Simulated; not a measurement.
Input

```yaml
crystal:
  lattice:
    - [3.5357477687, 0.0, 0.0]
    - [-1.7678738844, 3.0620473891, 0.0]
    - [0.0, 0.0, 5.7987004244]
  atoms:
    - { symbol: Tm, position: [0.3333333333, 0.6666666667, 0.25], spin: 1.176 }
    - { symbol: Tm, position: [0.6666666667, 0.3333333333, 0.75], spin: 1.176 }
hamiltonian:
  xc: pbesol
  pseudopotentials:
    kind: paw
    paw:
      Tm: "pseudopotentials/Tm.paw"
basis:
  ecutwfc: 420
  fft_grid_basis: typed
kpoints:
  mp_grid: { grid: [14, 14, 7], shift: [0, 0, 0] }
magnetization:
  spin_polarized: true
scf:
  occupations: { method: fermi_dirac, width: 0.05 }
```

and its output:

```
Warning: the record states the generating functional pbe (its physics header spells it `PBE`), which answers neither for hamiltonian.xc's functional nor for the pbesol family's — results may be inconsistent (PPs are generated against a specific XC)
Warning: where this run starts from atoms, the 4f shell of Tm (site 0, from 0) starts with a moment of 1.50 μB, by Hund's first rule and in the place of the 1.18 μB that the deck gives it, the electrons of either spin spread evenly over its orbitals. The first iterations hold it so, then one of them chooses the order of the orbitals in the run's own bands; that SCF has its whole band count from the start. From atoms the spins of two such shells start parallel, and a state with them opposed can lie lower; the other sense is tried behind the close alone, where the run goes by scf.lower_state_search: standard or full and nothing bars that. To start from spheres of the given moment, with no order chosen, type scf.initial_density.shell_occupations: []
Warning: where this run starts from atoms, the 4f shell of Tm (site 1, from 0) starts with a moment of 1.50 μB, by Hund's first rule and in the place of the 1.18 μB that the deck gives it, the electrons of either spin spread evenly over its orbitals. The first iterations hold it so, then one of them chooses the order of the orbitals in the run's own bands; that SCF has its whole band count from the start. From atoms the spins of two such shells start parallel, and a state with them opposed can lie lower; the other sense is tried behind the close alone, where the run goes by scf.lower_state_search: standard or full and nothing bars that. To start from spheres of the given moment, with no order chosen, type scf.initial_density.shell_occupations: []
Engine: dft, x86_64-unknown-linux-gnu
Pseudopotentials: kind: paw
Pseudopotential: Tm, paw, valence charge 23, recommended cutoff 420 eV (normal) 
Functional definition: PBEsol
  exchange = pbesol_x
  correlation = pbesol_c
Crystal: 2 atoms, lattice volume = 62.780 Å³
Basis set: ecut = 420 eV, 1237 PW (Γ)
Bands: 30, of which v1, the nominal top of the filled ones, is band 23 counted from 1 (22 counted from 0)
Symmetry: 24 space group operations
Space group: P63/mmc (ITA 194), of the structure as read, at distance tolerance 4.0e-5 Å
Magnetic group: BNS 194.263 (UNI 1493), of the structure as read, at distance tolerance 4.0e-5 Å
k-points: 96 of 1372
Non-local potential: Tm, projectors of the file, l = 0: 3, l = 1: 2, l = 2: 2, l = 3: 3
PAW form: soft (Blöchl's): semilocal exchange-correlation on the pseudo side does not see the compensation charge
PAW frozen core: Tm, regenerated for the run's functional, and the local potential with it (the file was generated under x = pbe(κ = 0.804, μ = 0.2195149727645171), c = pbe(β = 0.06672455060314922))
PAW one-centre angular grid: Tm, 590 points (default); XC on 64 Gauss nodes
Initial density: superposition of atomic densities (chi_scale 0.1, normalization cell)
Initial wavefunctions: pseudopotential atomic-orbital guess
Functional: x = pbesol(κ = 0.804, μ = 0.12345679012345678), c = pbesol(β = 0.046)
iter 1 solved again at ethr=5.81e-4 eV; its pass at ethr=3.10e-3 eV (dr2=2.67e-1 eV) is discarded
SCF iter   1: F=—  HF=-25590.892146 eV  |F-HF|=—  |Δ(HF+E_count)|=         —  Δρ=2.18e-2 (↑2.18e-2 ↓4.83e-3)  dr2=2.69e-1  dr2_m=6.80e-2  M=2.605 μB ∫|m|=2.812 μB  β_m=0.30  ethr=5.81e-4  ⟨swp⟩=1.9  Hψ=35645  notcnv=0
spin=Collinear: Kerker preconditioning applied to the charge; magnetization (m = ρ↑ − ρ↓) channel mixes plain (no charge-response kernel on spin).
SCF iter   2: F=—  HF=-25590.990781 eV  |F-HF|=—  |Δ(HF+E_count)|=   9.86e-2  Δρ=1.27e-2 (↑1.27e-2 ↓6.74e-3)  dr2=6.53e-2  dr2_m=4.80e-2  M=2.551 μB ∫|m|=2.796 μB  β_m=0.44  ethr=5.81e-4  ⟨swp⟩=3.0  Hψ=10768  notcnv=0
SCF iter   3: F=—  HF=-25590.934703 eV  |F-HF|=—  |Δ(HF+E_count)|=   5.61e-2  Δρ=7.89e-3 (↑7.89e-3 ↓3.65e-3)  dr2=3.32e-2  dr2_m=1.60e-2  M=2.480 μB ∫|m|=2.800 μB  β_m=0.51  ethr=1.42e-4  ⟨swp⟩=2.9  Hψ=11989  notcnv=0  defer=67
SCF iter   4: F=—  HF=-25591.090187 eV  |F-HF|=—  |Δ(HF+E_count)|=   1.55e-1  Δρ=5.92e-3 (↑1.49e-3 ↓5.92e-3)  dr2=1.54e-2  dr2_m=3.97e-3  M=2.374 μB ∫|m|=2.774 μB  β_m=0.76  ethr=7.22e-5  ⟨swp⟩=2.0  Hψ=10291  notcnv=0  defer=67
...
SCF iter  12: F=—  HF=-25590.984836 eV  |F-HF|=—  |Δ(HF+E_count)|=   9.56e-5  Δρ=1.35e-4 (↑5.72e-5 ↓1.35e-4)  dr2=1.04e-5  dr2_m=1.37e-6  M=2.249 μB ∫|m|=2.775 μB  β_m=0.84  ethr=2.34e-7  ⟨swp⟩=3.5  Hψ=53472  notcnv=0  defer=156
SCF iter  13: F=—  HF=-25590.984849 eV  |F-HF|=—  |Δ(HF+E_count)|=   1.34e-5  Δρ=1.28e-4 (↑3.34e-5 ↓1.28e-4)  dr2=9.00e-6  dr2_m=1.58e-6  M=2.248 μB ∫|m|=2.774 μB  β_m=0.92  ethr=2.26e-8  ⟨swp⟩=2.2  Hψ=39435  notcnv=0  defer=156
SCF iter  14: F=—  HF=-25590.984864 eV  |F-HF|=—  |Δ(HF+E_count)|=   1.42e-5  Δρ=6.17e-5 (↑1.37e-5 ↓6.17e-5)  dr2=2.72e-6  dr2_m=3.79e-7  M=2.246 μB ∫|m|=2.773 μB  β_m=0.96  ethr=1.96e-8  ⟨swp⟩=2.0  Hψ=40266  notcnv=0  defer=156
SCF iter  15: F=—  HF=-25590.984865 eV  |F-HF|=—  |Δ(HF+E_count)|=   1.10e-6  Δρ=7.94e-6 (↑4.36e-6 ↓7.94e-6)  dr2=5.79e-8  dr2_m=8.55e-9  M=2.245 μB ∫|m|=2.773 μB  β_m=0.98  ethr=5.92e-9  ⟨swp⟩=3.2  Hψ=57170  notcnv=0  defer=156
SCF iter  16: F=—  HF=-25590.984865 eV  |F-HF|=—  |Δ(HF+E_count)|=   4.58e-8  Δρ=2.72e-6 (↑1.33e-6 ↓2.72e-6)  dr2=5.19e-9  dr2_m=8.33e-10  M=2.245 μB ∫|m|=2.772 μB  β_m=0.99  ethr=1.26e-10  ⟨swp⟩=2.2  Hψ=41998  notcnv=0  defer=156
SCF iter  17: F=—  HF=-25590.984865 eV  |F-HF|=—  |Δ(HF+E_count)|=   4.00e-8  Δρ=4.51e-6 (↑1.11e-6 ↓4.51e-6)  dr2=1.15e-8  dr2_m=2.41e-9  M=2.245 μB ∫|m|=2.772 μB  β_m=1.00  ethr=1.13e-11  ⟨swp⟩=3.1  Hψ=57988  notcnv=0  defer=156
SCF iter  18: F=-25590.984865 eV  HF=-25590.984865 eV  |F-HF|=2.55e-8  |Δ(HF+E_count)|=   5.14e-8  Δρ=7.68e-6 (↑1.00e-6 ↓7.68e-6)  dr2=1.39e-8  dr2_m=8.02e-9  M=2.245 μB ∫|m|=2.772 μB  ethr=1.13e-11  ⟨swp⟩=4.1  Hψ=104960  notcnv=0
SCF 2 converged in 18 iterations: F = -25590.984865 eV  dr2 = 1.39e-8
SCF converged after 18 iterations
Magnetization: 2.2450 μB (24.1225 up, 21.8775 down)
Absolute magnetization: 2.7657 μB (∫|ρ↑−ρ↓|, with the PAW one-centre terms)
Spin contamination: 0.2114 ħ² per cell (⟨S²⟩ above its minimum at these occupations)
Per-site moments (μB) at R_I (Å): [(1.1955785273530535, 1.4584959545962886), (1.1955785273530526, 1.4584959545962886)]
Free energy (F): -25590.984865 eV
Harris-Foulkes:  -25590.984865 eV  (|F-HF|=2.55e-8)
Internal energy: -25590.821223 eV  (E = F + TS)
E sigma→0 (E₀):  -25590.903044 eV
Entropy (-TS):   -0.163642 eV (-81.821 meV/atom)
Fermi energy:    11.812754 eV
--- Per-component energies (eV) ---
  E_band       = 35.938449
  E_kinetic    = 708.849934
  E_local      = -12210.235443  (includes V_loc(G=0)·N_el)
  E_nonlocal   = 2991.576403
  E_hartree    = 5121.166777
  E_xc         = -330.307564
  E_vxc        = -390.498129  (∫ρ·V_xc dr)
  E_paw        = -14899.704265  (= ΣΔE_a)
  E_vpaw       = -1306.077109  (= ΣTr[D̂ρ^β])
  E_aug_tail   = 0.000018  (compensation charges beyond the density's cutoff)
  E_ewald      = -6974.262826
  E_core_change = 2.095742  (= ΣΔE_core)
  E_smearing   = -0.163642  (= −TS)
  E_closure    = 0.000000  (closes the sum)
  Σ components = -25590.984865   (vs F -25590.984865, Δ=0.00e0)
--- Band table (eV; the first three rows and the last of 744) ---
  k-point 0 ↑: bands = ["-38.4994", "-38.4637", "-12.0320", "-11.5504", "-11.5503", "-11.4773", "-11.4764", "-11.4659", "6.5935", "9.9096", "10.3364", "10.3541", "10.3607", "10.3852", "10.4077", "10.4329", "10.7122", "10.7214", "10.7845", "10.7868", "10.8423", "10.8465", "10.8494", "10.8542", "12.7263", "14.6315", "14.6663", "14.6730", "15.3228", "15.3311"]
  k-point 1 ↑: bands = ["-38.4976", "-38.4654", "-12.0056", "-11.5468", "-11.5467", "-11.4968", "-11.4800", "-11.4799", "6.7316", "9.7287", "10.3303", "10.3469", "10.3644", "10.3849", "10.4077", "10.4300", "10.7063", "10.7194", "10.7896", "10.7909", "10.8422", "10.8442", "10.8481", "10.8599", "12.7422", "14.4875", "14.6117", "14.6182", "15.2154", "15.2234"]
  k-point 2 ↑: bands = ["-38.4927", "-38.4704", "-11.9307", "-11.5786", "-11.5366", "-11.5365", "-11.4905", "-11.4903", "7.1302", "9.2045", "10.3230", "10.3308", "10.3796", "10.3844", "10.4078", "10.4220", "10.6993", "10.7135", "10.7967", "10.8060", "10.8341", "10.8462", "10.8516", "10.8639", "12.8727", "14.1112", "14.5458", "14.5521", "14.9734", "14.9807"]
  k-point 371 ↓: bands = ["-37.9395", "-37.9367", "-11.7083", "-11.6844", "-11.2951", "-11.2874", "-11.2579", "-11.2553", "10.1297", "10.3629", "11.3969", "11.4042", "11.4198", "11.4242", "11.4302", "11.4857", "11.4909", "11.5218", "11.6990", "11.7283", "11.7821", "11.8287", "11.8375", "11.8587", "12.3891", "12.3989", "13.7328", "13.7976", "15.5881", "16.3827"]
```

With an open f shell the SCF can settle in more than one state.

Timing: the run behind this (2 atoms in its input) needed 62 s of wall time on 4 threads (processor not recorded). The program was a development build.
